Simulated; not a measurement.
# Run, BaCu7As4F

Input file of the program:

```yaml
crystal:
  lattice:
    - [0.051102, -0.026174, 3.971974]
    - [5.200215, -5.180647, 2.087766]
    - [5.274909, 5.306443, -1.953156]
  atoms:
    - { symbol: Cu, position: [0.399922, 0.640104, 0.41689] }
    - { symbol: Cu, position: [0.994096, 0.63297, 0.638952] }
    - { symbol: Cu, position: [0.619042, 0.320337, 0.605311] }
    - { symbol: Cu, position: [0.020635, 0.344154, 0.341225] }
    - { symbol: Cu, position: [0.65795, 0.534321, 0.886796] }
    - { symbol: Cu, position: [0.181951, 0.075386, 0.537646] }
    - { symbol: F, position: [0.314294, 0.474623, 0.147038] }
    - { symbol: Cu, position: [0.813982, 0.897595, 0.427821] }
    - { symbol: Ba, position: [0.876766, 0.028692, 0.996053] }
    - { symbol: As, position: [0.533077, 0.81341, 0.732228] }
    - { symbol: As, position: [0.213192, 0.332884, 0.801297] }
    - { symbol: As, position: [0.536074, 0.2457, 0.34958] }
    - { symbol: As, position: [0.700324, 0.665476, 0.201908] }
kpoints:
  mp_grid: { grid: [5, 3, 3], shift: [0.0, 0.5, 0.5] }
magnetization:
  spin_polarized: false
scf:
  occupations: { method: fermi_dirac }
  lower_state_search: "off"
  max_iter: 200
hamiltonian:
  pseudopotentials: { kind: paw }
  xc: revpbe
basis:
  ecutwfc: 420
  fft_grid_basis: typed
output:
  forces: true
  stress: true
  eigenvalues: true
  bader: true
  populations: true
  elf: true
  write_potential: true
  volumetric_format: npy
  dos:
    e_range: [-12, 8]
    de: 0.05
    projected: { site_lists: { As: [As], Ba: [Ba], Cu: [Cu], F: [F] } }
checkpoint:
  read: saved_state
```

Command:

```sh
dft run input.yaml --threads 2 --pin off --max-ram 2560MiB --backend cpu --events-out ev --progress --plain --runs-dir out
```

The saved state is an earlier solution for the same cell, perhaps on another mesh. 

Parts of the output:

```
SCF iter   1: F=—  Δρ=1.58e-3  dr2=7.94e-3
SCF iter   2: F=—  Δρ=7.10e-4  dr2=1.14e-3
SCF iter   3: F=—  Δρ=6.40e-4  dr2=7.65e-4
SCF iter   4: F=—  Δρ=2.16e-4  dr2=1.56e-4
SCF iter   5: F=—  Δρ=5.76e-5  dr2=1.36e-5
SCF iter   6: F=—  Δρ=5.15e-5  dr2=4.68e-6
SCF iter   7: F=—  Δρ=1.68e-5  dr2=7.17e-7
SCF iter   8: F=—  Δρ=9.25e-6  dr2=1.49e-7
SCF iter   9: F=-72605.6886 eV  Δρ=3.51e-6  dr2=2.63e-8
Free energy (F): -72605.6886 eV
Harris-Foulkes:  -72605.6886 eV  (|F-HF|=1.86e-8)
Internal energy: -72605.4515 eV  (E = F + TS)
E sigma→0 (E₀):  -72605.5701 eV
Entropy (-TS):   -0.2371 eV (-18.240 meV/atom)
Fermi energy:    12.5354 eV
--- Per-component energies (eV) ---
  E_band       = -3908.9319
  E_kinetic    = 2897.1350
  E_local      = -50264.4298  (includes V_loc(G=0)·N_el)
  E_nonlocal   = 194.8337
  E_hartree    = 23494.9946
  E_xc         = -1194.3076
  E_vxc        = -1365.5718  (∫ρ·V_xc dr)
  E_paw        = -24475.1613  (= ΣΔE_a)
  E_vpaw       = -2360.8895  (= ΣTr[D̂ρ^β])
  E_aug_tail   = 0.0042  (compensation charges beyond the density's cutoff)
  E_ewald      = -23257.5856
  E_core_change = -0.9347  (= ΣΔE_core)
  E_smearing   = -0.2371  (= −TS)
--- Stress (GPa, compression-positive) ---
       12.3964       2.4118      -1.4821
        2.4118       8.8262       1.9385
       -1.4821       1.9385      18.5206
  P = ⅓ Tr σ = 13.2477 GPa (132.477 kbar)
--- Löwdin populations: 13 sites ---
  site symbol       q [e]
     0     Cu     18.4906
     1     Cu     18.5019
     2     Cu     18.4439
     3     Cu     18.4095
     4     Cu     18.3878
     5     Cu     18.5281
     6      F      7.5572
     7     Cu     18.6228
     8     Ba      8.3367
     9     As     15.9592
    10     As     15.9233
    11     As     15.6874
    12     As     15.5737
  spilling = 0.0075 (of n_electrons = 210.0000)
--- Bader charges: 13 sites ---
  site symbol  charge [e]  shift [e]
     0     Cu      0.2057     0.0010
     1     Cu      0.1095     0.0003
     2     Cu      0.0257     0.0023
     3     Cu      0.1214     0.0000
     4     Cu      0.2789     0.0033
     5     Cu      0.1367     0.0020
     6      F     -0.7323     0.0007
     7     Cu      0.0405     0.0016
     8     Ba      1.2562     0.0000
     9     As     -0.5311     0.0014
    10     As     -0.5706     0.0050
    11     As     -0.1088     0.0006
    12     As     -0.2317     0.0029
```

Total energies depend on the potentials used, so only differences within one code and one set of settings carry meaning.

Origin: a cell with a point defect, so it need not be a known compound. Caveats: many states at the Fermi level without spin polarisation, so a magnetic state may lie lower; the k mesh is coarse if the cell is a metal; atoms or cell far from equilibrium; forces of this functional can be a tenth off on these datasets.

Timing: the run behind this (13 atoms in its input) took 3.3 min (wall time) on 2 threads (processor not recorded). The program was a development build.
